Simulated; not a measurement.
## Defects and dopants in YbGe2Pd2

Calculated with a plane-wave PAW code (scalar-relativistic, PAW set soft_2), not measured. The host crystal, relaxed (Kohn–Sham gap 0.00 eV):

Space group I4/mmm (No. 139). a = 4.205 Å, b = 4.205 Å, c = 10.154 Å, α = 90.00°, β = 90.00°, γ = 90.00°
```
atom  site  symmetry       x       y       z
  Yb    2a     4/mmm  0.0000  0.0000  0.0000
  Pd    4d      -4m2  0.0000  0.5000  0.2500
  Ge    4e       4mm  0.0000  0.0000  0.3799
```

Atoms are relaxed in small periodic supercells at the host's cell. Formation energies are those of the neutral defect, with atoms from and to the elements' standard states and no corrections; they are left out where an element with a U changes, an open 4f shell is known to end too high at times, atoms moved far or the cell holds a carrier in a band. Distances are those to the atoms of the nearest element, out to 1.25 times the shortest (mean and range); atoms of other elements can lie among them. They are left out where the atom moved off its site or the cell is too small to hold the shell. Moments under 0.05 μB aren't shown.

```csv
defect,method,host atoms,formation energy (eV),"nearest element, host → defect (Å)",notes
Ge on a Yb site + Yb on a Ge site,PBEsol,25,–,–,b c d
Lu on a Yb site,PBEsol,25,0.08,10 Ge: 3.34 (3.21 to 3.86) → 3.35 (3.22 to 3.86),a
Pd vacancy,PBEsol,25,?,?,a
```

Notes: a, atoms kept the symmetry of the start, so a distorted state could lie lower; b, atoms moved by 0.8 Å or more, so the name tells the start and not the end, and no energy is given; c, most atoms moved far, the host may distort by itself; d, one start alone.

Q: What does the calculation give for the withheld row?

A: formation energy (eV): 1.37; nearest element, host → defect (Å): 4 Ge: 2.48 → 2.22.

Caveats: 4f shell without a U, which puts 4f levels too near the Fermi level; small cells.

Wall times, where recorded: PBEsol single point (3 runs, 25 atoms), 11 to 20 s each; PBEsol cell relaxation (6 runs, 5 atoms), 11 to 51 s each; PBEsol relaxation (3 runs, 24 to 25 atoms), 48 s to 9.1 min each. They ran on 8 threads of various Arm Neoverse and Intel Xeon processors. Launch command: `dft run input.yaml --threads 8 --pin off --max-ram 14336MiB --backend cpu --events-out ev --progress --plain --runs-dir out`. This isn't a like-for-like benchmark. The machines were shared with other jobs. The program was a development build.
